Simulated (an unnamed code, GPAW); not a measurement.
**hexatriene-1,6-dithiol between two Ag chains: relaxation, then transmission at several levels**

Aim: the conductance of hexatriene-1,6-dithiol between two Ag chains after relaxation, and whether geometry, basis or functional moves it most.

Method: unnamed-code plane waves; relaxation of the junction with the lead ends held; PAW set soft_1, in the first sound run; inputs show where later runs differ, in GPAW 26.7.0 and the unnamed code.

### Step 1. Set-up

The cell holds 28 atoms: 14 Ag, 2 S, 6 C and 6 H. Its edges and angles: a = 12.214 Å, b = 9.000 Å, c = 45.165 Å, α = 90.0°, β = 90.0°, γ = 90.0°. Regions: left lead, 7 atoms (7 Ag); channel, 14 atoms (2 S, 6 C and 6 H); right lead, 7 atoms (7 Ag). Vacuum lies along a and b. The structure is stacked along c, and the current runs across the ab planes.

### Step 2. Relaxation

Transmission follows bond lengths closely, so the atoms between the held lead ends are relaxed first, from a slightly shaken start that lets symmetry break.

Contents of input.yaml:

```yaml
crystal:
  lattice:
    - [12.2139577524, 0.0, 0.0]
    - [0.0, 9.0, 0.0]
    - [0.0, 0.0, 45.1646860216]
  atoms:
    - { symbol: Ag, position: [0.5, 0.5, 0.0294477858] }
    - { symbol: Ag, position: [0.5, 0.5, 0.0883433574] }
    - { symbol: Ag, position: [0.5, 0.5, 0.147238929] }
    - { symbol: Ag, position: [0.5, 0.5, 0.2061345006] }
    - { symbol: Ag, position: [0.5, 0.5, 0.2650300723] }
    - { symbol: Ag, position: [0.4970357287, 0.5004378597, 0.3237722073] }
    - { symbol: Ag, position: [0.4987124199, 0.5009711253, 0.3834378785] }
    - { symbol: S, position: [0.3268845368, 0.4960614709, 0.4100670526] }
    - { symbol: C, position: [0.3402165779, 0.5033171397, 0.4476690317] }
    - { symbol: H, position: [0.5159196023, 0.4961235063, 0.4494989827] }
    - { symbol: H, position: [0.2641129105, 0.4980814372, 0.4609467367] }
    - { symbol: C, position: [0.4449163595, 0.4997793263, 0.4614883759] }
    - { symbol: C, position: [0.4455915723, 0.5030521912, 0.4930299557] }
    - { symbol: H, position: [0.625436027, 0.5057974757, 0.4925719748] }
    - { symbol: H, position: [0.3754238541, 0.5040502893, 0.5072546149] }
    - { symbol: C, position: [0.5498249269, 0.4966995992, 0.506225347] }
    - { symbol: C, position: [0.5589933391, 0.5007247287, 0.5389827097] }
    - { symbol: H, position: [0.7343455905, 0.5005042536, 0.5395258869] }
    - { symbol: H, position: [0.483873901, 0.5000965404, 0.5503034006] }
    - { symbol: C, position: [0.6565803049, 0.5025274026, 0.5524317778] }
    - { symbol: S, position: [0.6762372275, 0.4946662613, 0.5907173694] }
    - { symbol: Ag, position: [0.4974173915, 0.5022651188, 0.615832521] }
    - { symbol: Ag, position: [0.4981210552, 0.4987671972, 0.6749555911] }
    - { symbol: Ag, position: [0.5, 0.5, 0.7349699277] }
    - { symbol: Ag, position: [0.5, 0.5, 0.7938654994] }
    - { symbol: Ag, position: [0.5, 0.5, 0.852761071] }
    - { symbol: Ag, position: [0.5, 0.5, 0.9116566426] }
    - { symbol: Ag, position: [0.5, 0.5, 0.9705522142] }
kpoints:
  mp_grid: { grid: [1, 1, 2] }
hamiltonian:
  xc: pbe
  pseudopotentials: { kind: paw, paw: { folder: soft_1 } }
scf:
  occupations: { method: fermi_dirac, width: 0.1 }
relax:
  f_tol: 0.03
  max_steps: 80
  constraints: [{ sites: [0, 1, 2, 3, 4, 23, 24, 25, 26, 27] }]
```

Run with:

```
$ dft run input.yaml --threads 4 --pin off --max-ram 8192MiB --backend cpu --events-out ev --progress --plain --runs-dir out
```

Numbers of over 12 decimals in the logs are rounded to 6 here.

The program printed:

```text
Engine: dft, aarch64-unknown-linux-gnu
Pseudopotentials: kind: paw
Pseudopotential: Ag, paw, valence charge 19, recommended cutoff 420 eV (normal), soft_1/Ag.paw
Pseudopotential: S, paw, valence charge 6, recommended cutoff 420 eV (normal), soft_1/S.paw
Pseudopotential: C, paw, valence charge 4, recommended cutoff 420 eV (normal), soft_1/C.paw
Pseudopotential: H, paw, valence charge 1, recommended cutoff 420 eV (normal), soft_1/H.paw
Functional definition: PBE
  parameter kappa = 0.804
  parameter beta = 0.066725
  exchange = pbe_x(kappa = kappa, mu = beta*pi^2/3)
  correlation = pbe_c(beta = beta)
Crystal: 28 atoms, lattice volume = 4964.756 Å³
Basis set: ecut = 420 eV, 97033 PW (Γ), exchange–correlation on 180×128×640 points (8 copies of the dense FFT grid, shifted against one another)
Bands: 185, of which v1, the nominal top of the filled ones, is band 154 counted from 1 (153 counted from 0)
Symmetry: 1 space group operations
Space group: P1 (ITA 1), of the structure as read, at distance tolerance 1.7e-4 Å
k-points: 2
Non-local potential: Ag, projectors of the file, l = 0: 3, l = 1: 2, l = 2: 2, l = 3: 1
Non-local potential: S, projectors of the file, l = 0: 2, l = 1: 2, l = 2: 1
Non-local potential: C, projectors of the file, l = 0: 2, l = 1: 2, l = 2: 1
Non-local potential: H, projectors of the file, l = 0: 2, l = 1: 1
PAW form: soft (Blöchl's): semilocal exchange-correlation on the pseudo side does not see the compensation charge
PAW one-centre angular grid: Ag, 590 points (default); XC on 64 Gauss nodes
PAW one-centre angular grid: S, 110 points (default); XC on 64 Gauss nodes
PAW one-centre angular grid: C, 110 points (default); XC on 64 Gauss nodes
PAW one-centre angular grid: H, 110 points (default); XC on 64 Gauss nodes
Initial density: superposition of atomic densities (neutral atoms: chi_scale 0, normalization atom)
Initial wavefunctions: pseudopotential atomic-orbital guess
Functional: x = pbe(κ = 0.804, μ = 0.219515), c = pbe(β = 0.066725)
SCF iter   1: F=—  HF=-109664.129790 eV  |F-HF|=—  |Δ(HF+E_count)|=         —  Δρ=2.22e-2  dr2=6.77e1  ethr=3.10e-3  ⟨swp⟩=9.0  Hψ=1837  notcnv=0  defer=16
preconditioner: auto → LDOS  [metal: Δε(μ)=0.182 eV  Ē_g=6.706 eV  σ=0.100 eV  W_gap=0.42  n_scr=430 (ndim 8)  ℏωp=7.3 eV  f_vac=0.801  D(μ)=11.19/eV (n_scr^D=18)  β→1.0]
SCF iter   2: F=—  HF=-109657.210051 eV  |F-HF|=—  |Δ(HF+E_count)|=    6.92e0  Δρ=1.72e-2  dr2=1.72e1  ethr=3.10e-3  ⟨swp⟩=6.0  Hψ=917  notcnv=0  defer=30
SCF iter   3: F=—  HF=-109653.662630 eV  |F-HF|=—  |Δ(HF+E_count)|=    3.55e0  Δρ=6.25e-3  dr2=3.61e0  ethr=3.10e-3  ⟨swp⟩=4.0  Hψ=901  notcnv=0  defer=26
SCF iter   4: F=—  HF=-109653.267647 eV  |F-HF|=—  |Δ(HF+E_count)|=   3.95e-1  Δρ=2.24e-3  dr2=3.18e-1  ethr=1.17e-3  ⟨swp⟩=3.0  Hψ=653  notcnv=0  defer=35
SCF iter   5: F=—  HF=-109653.239551 eV  |F-HF|=—  |Δ(HF+E_count)|=   2.81e-2  Δρ=9.56e-4  dr2=9.22e-2  ethr=1.03e-4  ⟨swp⟩=2.0  Hψ=548  notcnv=0  defer=35
SCF iter   6: F=—  HF=-109653.237423 eV  |F-HF|=—  |Δ(HF+E_count)|=   2.13e-3  Δρ=5.35e-4  dr2=2.39e-2  ethr=2.99e-5  ⟨swp⟩=2.0  Hψ=507  notcnv=0  defer=35
SCF iter   7: F=—  HF=-109653.241014 eV  |F-HF|=—  |Δ(HF+E_count)|=   3.59e-3  Δρ=3.10e-4  dr2=8.39e-3  ethr=7.77e-6  ⟨swp⟩=2.0  Hψ=529  notcnv=0  defer=35
SCF iter   8: F=—  HF=-109653.241739 eV  |F-HF|=—  |Δ(HF+E_count)|=   7.26e-4  Δρ=1.50e-4  dr2=2.22e-3  ethr=2.72e-6  ⟨swp⟩=2.0  Hψ=555  notcnv=0  defer=35
SCF iter   9: F=—  HF=-109653.241644 eV  |F-HF|=—  |Δ(HF+E_count)|=   9.52e-5  Δρ=7.10e-5  dr2=5.13e-4  ethr=7.22e-7  ⟨swp⟩=2.0  Hψ=518  notcnv=0  defer=35
SCF iter  10: F=—  HF=-109653.241756 eV  |F-HF|=—  |Δ(HF+E_count)|=   1.12e-4  Δρ=2.92e-5  dr2=1.09e-4  ethr=1.66e-7  ⟨swp⟩=2.0  Hψ=526  notcnv=0  defer=35
SCF iter  11: F=—  HF=-109653.241762 eV  |F-HF|=—  |Δ(HF+E_count)|=   6.66e-6  Δρ=1.80e-5  dr2=2.92e-5  ethr=3.55e-8  ⟨swp⟩=2.0  Hψ=519  notcnv=0  defer=35
SCF iter  12: F=-109653.241774 eV  HF=-109653.241764 eV  |F-HF|=9.53e-6  |Δ(HF+E_count)|=   1.96e-6  Δρ=9.81e-6  dr2=7.94e-6  ethr=7.31e-9  ⟨swp⟩=4.0  Hψ=1180  notcnv=0
SCF 1 converged in 12 iterations: F = -109653.241774 eV  dr2 = 7.94e-6
  greatest PAW one-centre occupation: 1.001 electrons in one spin orbital (limit 2), on the Ag atom at site 6 (counted from 0), in its partial waves of l = 0
relax step   1: F+E_penalty+E_count = -109653.24177399 eV  Δ(F+E_penalty+E_count) = +0.000e0 eV  max|allowed force component| = 5.505e0 eV/Å  Δτ_max = 0.0000 Å  (12 SCF iters, dr2 threshold 2.25e-5 eV, accepted)
Initial density: handed on by an earlier stage of this run
Initial wavefunctions: those handed on with the density
iter 1 solved again at ethr=8.30e-5 eV; its pass at ethr=3.10e-3 eV (dr2=2.56e-1 eV) is discarded
SCF iter   1: F=—  HF=-109653.776868 eV  |F-HF|=—  |Δ(HF+E_count)|=         —  Δρ=2.62e-3  dr2=2.27e-1  ethr=8.30e-5  ⟨swp⟩=2.0  Hψ=1449  notcnv=0  defer=35
preconditioner: auto → LDOS  [metal: Δε(μ)=0.059 eV  Ē_g=7.035 eV  σ=0.100 eV  W_gap=0.15  n_scr=430 (ndim 8)  ℏωp=7.4 eV  f_vac=0.816  D(μ)=11.32/eV (n_scr^D=18)  β→1.0]
SCF iter   2: F=—  HF=-109653.751010 eV  |F-HF|=—  |Δ(HF+E_count)|=   2.59e-2  Δρ=9.03e-4  dr2=5.45e-2  ethr=7.37e-5  ⟨swp⟩=3.0  Hψ=631  notcnv=0  defer=35
SCF iter   3: F=—  HF=-109653.746637 eV  |F-HF|=—  |Δ(HF+E_count)|=   4.37e-3  Δρ=4.63e-4  dr2=2.19e-2  ethr=1.77e-5  ⟨swp⟩=3.0  Hψ=739  notcnv=0  defer=35
SCF iter   4: F=—  HF=-109653.743482 eV  |F-HF|=—  |Δ(HF+E_count)|=   3.15e-3  Δρ=1.91e-4  dr2=4.55e-3  ethr=7.11e-6  ⟨swp⟩=2.0  Hψ=703  notcnv=0  defer=35
SCF iter   5: F=—  HF=-109653.743182 eV  |F-HF|=—  |Δ(HF+E_count)|=   3.00e-4  Δρ=1.16e-4  dr2=2.08e-3  ethr=1.48e-6  ⟨swp⟩=2.0  Hψ=521  notcnv=0  defer=35
SCF iter   6: F=—  HF=-109653.743128 eV  |F-HF|=—  |Δ(HF+E_count)|=   5.34e-5  Δρ=7.13e-5  dr2=6.49e-4  ethr=6.76e-7  ⟨swp⟩=2.0  Hψ=569  notcnv=0  defer=35
SCF iter   7: F=—  HF=-109653.743071 eV  |F-HF|=—  |Δ(HF+E_count)|=   5.71e-5  Δρ=3.33e-5  dr2=1.30e-4  ethr=2.11e-7  ⟨swp⟩=2.0  Hψ=583  notcnv=0  defer=35
SCF iter   8: F=-109653.743091 eV  HF=-109653.743083 eV  |F-HF|=7.18e-6  |Δ(HF+E_count)|=   1.22e-5  Δρ=1.81e-5  dr2=2.88e-5  ethr=3.25e-8  ⟨swp⟩=3.0  Hψ=1373  notcnv=0
SCF 2 converged in 8 iterations: F = -109653.743091 eV  dr2 = 2.88e-5
relax step   2: F+E_penalty+E_count = -109653.74309051 eV  Δ(F+E_penalty+E_count) = -5.013e-1 eV  max|allowed force component| = 2.224e0 eV/Å  Δτ_max = 0.1940 Å  (8 SCF iters, dr2 threshold 1.00e-4 eV, accepted)
SCF iter   1: F=—  HF=-109653.984595 eV  |F-HF|=—  |Δ(HF+E_count)|=         —  Δρ=2.92e-3  dr2=2.34e-1  ethr=7.00e-4  ⟨swp⟩=6.5  Hψ=1030  notcnv=0  defer=31
[...]
relax step   5: F+E_penalty+E_count = -109654.15578950 eV  Δ(F+E_penalty+E_count) = -1.024e-1 eV  max|allowed force component| = 5.630e-1 eV/Å  Δτ_max = 0.2000 Å  (10 SCF iters, dr2 threshold 3.38e-6 eV, accepted)
relax step   6: F+E_penalty+E_count = -109654.25814180 eV  Δ(F+E_penalty+E_count) = -1.024e-1 eV  max|allowed force component| = 4.248e-1 eV/Å  Δτ_max = 0.1951 Å  (7 SCF iters, dr2 threshold 1.98e-5 eV, accepted)
relax step   7: F+E_penalty+E_count = -109654.30411174 eV  Δ(F+E_penalty+E_count) = -4.597e-2 eV  max|allowed force component| = 2.137e-1 eV/Å  Δτ_max = 0.2000 Å  (7 SCF iters, dr2 threshold 1.00e-4 eV, accepted)
relax step   8: F+E_penalty+E_count = -109654.33570246 eV  Δ(F+E_penalty+E_count) = -3.159e-2 eV  max|allowed force component| = 7.553e-2 eV/Å  Δτ_max = 0.1956 Å  (9 SCF iters, dr2 threshold 1.16e-5 eV, accepted)
relax step   9: F+E_penalty+E_count = -109654.35088838 eV  Δ(F+E_penalty+E_count) = -1.519e-2 eV  max|allowed force component| = 1.922e-1 eV/Å  Δτ_max = 0.1827 Å  (12 SCF iters, accepted)
relax step  10: F+E_penalty+E_count = -109654.36298660 eV  Δ(F+E_penalty+E_count) = -1.210e-2 eV  max|allowed force component| = 1.890e-1 eV/Å  Δτ_max = 0.1332 Å  (9 SCF iters, dr2 threshold 4.61e-6 eV, accepted)
relax step  11: F+E_penalty+E_count = -109654.37254972 eV  Δ(F+E_penalty+E_count) = -9.563e-3 eV  max|allowed force component| = 9.119e-2 eV/Å  Δτ_max = 0.1279 Å  (7 SCF iters, dr2 threshold 3.45e-5 eV, accepted)
relax step  12: F+E_penalty+E_count = -109654.37423357 eV  Δ(F+E_penalty+E_count) = -1.684e-3 eV  max|allowed force component| = 4.778e-2 eV/Å  Δτ_max = 0.0372 Å  (7 SCF iters, dr2 threshold 1.94e-6 eV, accepted)
relax step  13: F+E_penalty+E_count = -109654.37464082 eV  Δ(F+E_penalty+E_count) = -4.072e-4 eV  max|allowed force component| = 3.137e-2 eV/Å  Δτ_max = 0.0230 Å  (9 SCF iters, accepted)
SCF iter   1: F=—  HF=-109654.373986 eV  |F-HF|=—  |Δ(HF+E_count)|=         —  Δρ=1.23e-4  dr2=5.83e-4  ethr=3.76e-6  ⟨swp⟩=3.0  Hψ=718  notcnv=0  defer=27
preconditioner: auto → LDOS  [metal: Δε(μ)=0.026 eV  Ē_g=7.070 eV  σ=0.100 eV  W_gap=0.06  n_scr=430 (ndim 8)  ℏωp=7.4 eV  f_vac=0.815  D(μ)=10.88/eV (n_scr^D=18)  β→1.0]
SCF iter   2: F=—  HF=-109654.373943 eV  |F-HF|=—  |Δ(HF+E_count)|=   4.35e-5  Δρ=7.57e-5  dr2=4.68e-4  ethr=1.89e-7  ⟨swp⟩=3.0  Hψ=727  notcnv=0  defer=27
SCF iter   3: F=—  HF=-109654.373850 eV  |F-HF|=—  |Δ(HF+E_count)|=   9.24e-5  Δρ=1.40e-5  dr2=1.39e-5  ethr=1.52e-7  ⟨swp⟩=2.0  Hψ=613  notcnv=0  defer=27
SCF iter   4: F=—  HF=-109654.374837 eV  |F-HF|=—  |Δ(HF+E_count)|=   9.87e-4  Δρ=6.22e-6  dr2=3.16e-6  ethr=4.51e-9  ⟨swp⟩=3.0  Hψ=668  notcnv=0  defer=27
SCF iter   5: F=—  HF=-109654.374837 eV  |F-HF|=—  |Δ(HF+E_count)|=   5.24e-8  Δρ=2.19e-6  dr2=4.72e-7  ethr=1.03e-9  ⟨swp⟩=2.0  Hψ=611  notcnv=0  defer=27
SCF iter   6: F=—  HF=-109654.374837 eV  |F-HF|=—  |Δ(HF+E_count)|=   1.59e-7  Δρ=9.63e-7  dr2=1.02e-7  ethr=3.25e-11  ⟨swp⟩=5.0  Hψ=1362  notcnv=0
SCF iter   7: F=-109654.374837 eV  HF=-109654.374837 eV  |F-HF|=6.40e-9  |Δ(HF+E_count)|=   9.76e-8  Δρ=5.18e-7  dr2=3.52e-8  ethr=3.25e-11  ⟨swp⟩=4.0  Hψ=1126  notcnv=0
SCF 14 converged in 7 iterations: F = -109654.374837 eV  dr2 = 3.52e-8
relax step  14: F+E_penalty+E_count = -109654.37483702 eV  Δ(F+E_penalty+E_count) = -1.962e-4 eV  max|allowed force component| = 2.084e-3 eV/Å  Δτ_max = 0.0214 Å  (7 SCF iters, accepted)
SCF converged after 7 iterations
Free energy (F): -109654.374837 eV
Harris-Foulkes:  -109654.374837 eV  (|F-HF|=6.40e-9)
Internal energy: -109654.052249 eV  (E = F + TS)
E sigma→0 (E₀):  -109654.213543 eV
Entropy (-TS):   -0.322588 eV (-11.521 meV/atom)
Fermi energy:    -3.604753 eV
--- Per-component energies (eV) ---
  E_band       = -8916.441290
  E_kinetic    = 7382.049962
  E_local      = -111170.751503  (includes V_loc(G=0)·N_el)
  E_nonlocal   = 678.992730
  E_hartree    = 52346.210031
  E_xc         = -2705.263123
  E_vxc        = -3349.196136  (∫ρ·V_xc dr)
  E_paw        = -57239.165158  (= ΣΔE_a)
  E_vpaw       = -7149.960227  (= ΣTr[D̂ρ^β])
  E_aug_tail   = -0.001017  (compensation charges beyond the density's cutoff)
  E_ewald      = 1053.875829
  E_smearing   = -0.322588  (= −TS)
  E_closure    = -0.000000  (closes the sum)
  Σ components = -109654.374837   (vs F -109654.374837, Δ=0.00e0)
--- Forces (eV/Å), atoms counted from 1 ---
  atom   1  Ag     0.00025133     0.00002417    -0.01879257
  atom   2  Ag    -0.00035719    -0.00002145     0.01991067
  atom   3  Ag    -0.00753761    -0.00067411    -0.01915568
  atom   4  Ag     0.02734938     0.00206594     0.03461753
  atom   5  Ag    -0.02402465    -0.00015988     0.22692221
  atom   6  Ag     0.00009907    -0.00134472     0.00051060
  atom   7  Ag     0.00027263    -0.00028446    -0.00063302
  atom   8  S      0.00002809    -0.00043154     0.00031756
  atom   9  C     -0.00115277    -0.00039558    -0.00072095
  atom  10  H     -0.00002815    -0.00018552     0.00010216
  atom  11  H      0.00030963     0.00004626    -0.00011298
  atom  12  C      0.00026581    -0.00011545     0.00061507
  atom  13  C      0.00020865    -0.00033162     0.00061555
  atom  14  H     -0.00025085     0.00020455     0.00009104
  atom  15  H      0.00029057    -0.00032819    -0.00021016
  atom  16  C      0.00033868     0.00061031    -0.00078591
  atom  17  C     -0.00038133    -0.00020679    -0.00009515
  atom  18  H     -0.00009324     0.00051833    -0.00010346
  atom  19  H      0.00008148     0.00015901    -0.00036497
  atom  20  C      0.00080632    -0.00005290     0.00027471
  atom  21  S     -0.00003859     0.00004853    -0.00034506
  atom  22  Ag     0.00004737     0.00067824     0.00032657
  atom  23  Ag    -0.00018287     0.00208354    -0.00044048
  atom  24  Ag     0.02330068     0.00027979    -0.22594932
  atom  25  Ag    -0.02734295    -0.00324811    -0.03452595
  atom  26  Ag     0.00764850     0.00106966     0.01904004
  atom  27  Ag     0.00035205     0.00003461    -0.01986523
  atom  28  Ag    -0.00025552    -0.00003853     0.01877568
  max |Σ_I F_I| component: 1.85e-5 eV/Å
--- Relaxed structure (14 steps of the walk, 14 accepted, 0 SCFs on fresh bases) ---
  F+E_penalty+E_count = -109654.37483702 eV   max|allowed force component| = 2.084e-3 eV/Å
  atoms:
    - { symbol: Ag, position: [0.5, 0.5, 0.0294477858] }
    - { symbol: Ag, position: [0.5, 0.5, 0.088343] }
    - { symbol: Ag, position: [0.5, 0.5, 0.147238929] }
    - { symbol: Ag, position: [0.5, 0.5, 0.206135] }
    - { symbol: Ag, position: [0.5, 0.5, 0.2650300723] }
    - { symbol: Ag, position: [0.591213, 0.510262, 0.319355] }
    - { symbol: Ag, position: [0.471933, 0.502082, 0.369075] }
    - { symbol: S, position: [0.332155, 0.498726, 0.406617] }
    - { symbol: C, position: [0.359017, 0.498955, 0.443404] }
    - { symbol: H, position: [0.534257, 0.500674, 0.448188] }
    - { symbol: H, position: [0.283075, 0.498148, 0.456387] }
    - { symbol: C, position: [0.455621, 0.499814, 0.459768] }
    - { symbol: C, position: [0.453684, 0.499545, 0.490916] }
    - { symbol: H, position: [0.626143, 0.501099, 0.498647] }
    - { symbol: H, position: [0.373091, 0.498709, 0.501554] }
    - { symbol: C, position: [0.545554, 0.500253, 0.509287] }
    - { symbol: C, position: [0.543644, 0.500096, 0.540435] }
    - { symbol: H, position: [0.716193, 0.501962, 0.543802] }
    - { symbol: H, position: [0.465023, 0.499231, 0.552022] }
    - { symbol: C, position: [0.640266, 0.501176, 0.556791] }
    - { symbol: S, position: [0.667166, 0.501868, 0.593576] }
    - { symbol: Ag, position: [0.527420, 0.496771, 0.631111] }
    - { symbol: Ag, position: [0.408225, 0.483778, 0.680789] }
    - { symbol: Ag, position: [0.5, 0.5, 0.7349699277] }
    - { symbol: Ag, position: [0.5, 0.5, 0.793865] }
    - { symbol: Ag, position: [0.5, 0.5, 0.852761071] }
    - { symbol: Ag, position: [0.5, 0.5, 0.9116566426] }
    - { symbol: Ag, position: [0.5, 0.5, 0.970552] }
```

It took 9.2 min on 4 threads of Arm Neoverse V1, shared host; peak memory 5.4 GiB; 36 min of CPU time.

Step by step:

```csv
step,energy less that of the first step (eV),largest force component (eV/Å)
1,0.0000,5.5047
2,-0.5013,2.2242
3,-0.7038,1.1047
4,-0.8116,0.2327
5,-0.9140,0.5630
6,-1.0164,0.4248
7,-1.0623,0.2137
8,-1.0939,0.0755
9,-1.1091,0.1922
10,-1.1212,0.1890
11,-1.1308,0.0912
12,-1.1325,0.0478
13,-1.1329,0.0314
14,-1.1331,0.0021
```

The atoms that moved most (Å):

```csv
atom,dx,dy,dz,length
Ag6,1.150,0.088,-0.199,1.171
Ag23,-1.098,-0.135,0.263,1.137
Ag22,0.366,-0.049,0.690,0.783
Ag7,-0.327,0.010,-0.649,0.727
H11,0.232,0.001,-0.206,0.310
C9,0.230,-0.039,-0.193,0.302
H18,-0.222,0.013,0.193,0.294
C20,-0.199,-0.012,0.197,0.280
```

This step gave:

```yaml
free_energy: -109654.3748 eV
smearing_term_ts: 0.3226 eV
symmetry_operations: 1
```

The relaxation lowered the energy of the cell by 1.13 eV.

(Continued in part 2 of 4.)

[Logs are printed without paths, hosts, clocks, repeated set-up lines and the standing remarks that a program may print on its own settings, such as how far it seeks lower states.]

[Hosts, paths, dates, database ids (printed as entryN), source tags and the programs' standing remarks are cut or masked in the printed files.]
